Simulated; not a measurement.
Level of theory: DFT PBE, scalar-relativistic, plane waves, PAW. Each cell gets a short relaxation within its symmetry: 420 eV, a coarse mesh through Γ, smearing of 0.15 eV, at most 16 steps to 0.08 eV/Å and 0.8 GPa. No spin polarisation. Energies are free energies per atom, good to some tens of meV/atom, end volumes are rough, and groups of ends are read at 0.1 Å.

These relaxed cells of ScAl3N4 both derive from the rock-salt structure, more or less distorted, and differ in how Sc and Al are arranged on its sites.

Cell 1.

```xyz
8
Lattice="4.9159 -1.4884 0.0000 4.9159 1.4884 0.0000 -0.8995 0.0000 5.0711" Properties=species:S:1:pos:R:3 pbc="T T T"
Sc    0.0000    0.0000    0.0000
Al    4.4661    0.0000    2.5355
Al    7.1630    0.0000    1.2916
Al    1.7693    0.0000    3.7795
N     3.4837    0.0000    0.6770
N     5.4485    0.0000    4.3941
N     0.9044    0.0000    1.9744
N     8.0279    0.0000    3.0967
```

Cell 2.

```xyz
8
Lattice="4.2170 0.0000 0.0000 0.0000 4.2170 0.0000 0.0000 0.0000 4.2170" Properties=species:S:1:pos:R:3 pbc="T T T"
Sc    2.1085    2.1085    2.1085
Al    0.0000    0.0000    2.1085
Al    0.0000    2.1085    0.0000
Al    2.1085    0.0000    0.0000
N     0.0000    0.0000    0.0000
N     2.1085    2.1085    0.0000
N     2.1085    0.0000    2.1085
N     0.0000    2.1085    2.1085
```

Problem. Which ordering is lower in energy, and by how much?

Solution. Cell 1 (C2/m) is lower; cell 2 (Pm-3m) lies about 0.08 eV/atom higher. Cell 1, 9.3 Å³/atom: Sc is surrounded by 6 N at 2.17 Å, 10 Al at 2.96–2.99 Å and 2 Sc at 2.98 Å; Al on a site of symmetry 2/m is surrounded by 6 N at 2.09–2.10 Å, 8 Al at 2.95–2.98 Å and 4 Sc at 2.97 Å; around Al on a site of symmetry m lie 6 N at 2.00–2.13 Å, 9 Al at 2.94–3.01 Å and 3 Sc at 2.96–2.99 Å; around N on its first site lie 4 Al at 2.03–2.13 Å and 2 Sc at 2.17 Å; 1 more site not described. Cell 2, 9.4 Å³/atom: around Sc lie 6 N at 2.11 Å and 12 Al at 2.98 Å; Al has 6 N at 2.11 Å, 4 Sc at 2.98 Å and 8 Al at 2.98 Å; N on a site of symmetry m-3m has 6 Al at 2.11 Å; N on a site of symmetry 4/mmm has 2 Sc at 2.11 Å and 4 Al at 2.11 Å. Another cell of the search lies lower still, by about 0.11 eV/atom.

Cells relaxed within their symmetry can be saddle points. Other orderings may lie lower.

The preference for the C2/m ordering probably reflects the size mismatch between Sc and Al. Both are trivalent, so exchanging them leaves the formal charge balance intact, but Sc³⁺ is larger and favours longer bonds to N. In the cubic cell, symmetry fixes every atom and makes all metal–N distances 2.11 Å, leaving Sc–N compressed relative to Al–N. Where N has two Sc neighbours there, they sit on opposite sides, so moving away from one means approaching the other. In C2/m the corresponding pair is adjacent, and N can move away from both: Sc–N lengthens to 2.17 Å, while some Al–N bonds shorten to 2.00 Å. Keeping Sc atoms apart is evidently not decisive, since the lower cell has Sc–Sc contacts at 2.98 Å and the cubic one has none that close.

The result ranks two rock-salt-derived orderings and does not identify the ground state. Al-rich Sc–Al nitrides are known to favour wurtzite, with tetrahedrally coordinated metals, so the still lower cell may be of that kind.

Timing: of two of the runs behind this (PBE cell relaxation; inputs of 8 atoms), the shorter needed 4.7 s of wall time and the longer 8.8 s, on one thread of Intel Xeon 6975P-C (Granite Rapids). Launch command: `dft run input.yaml --threads 1 --pin off --max-ram 2560MiB --backend cpu --events-out ev --progress --plain --runs-dir out`. The hosts were shared with other jobs. The program was a development build.
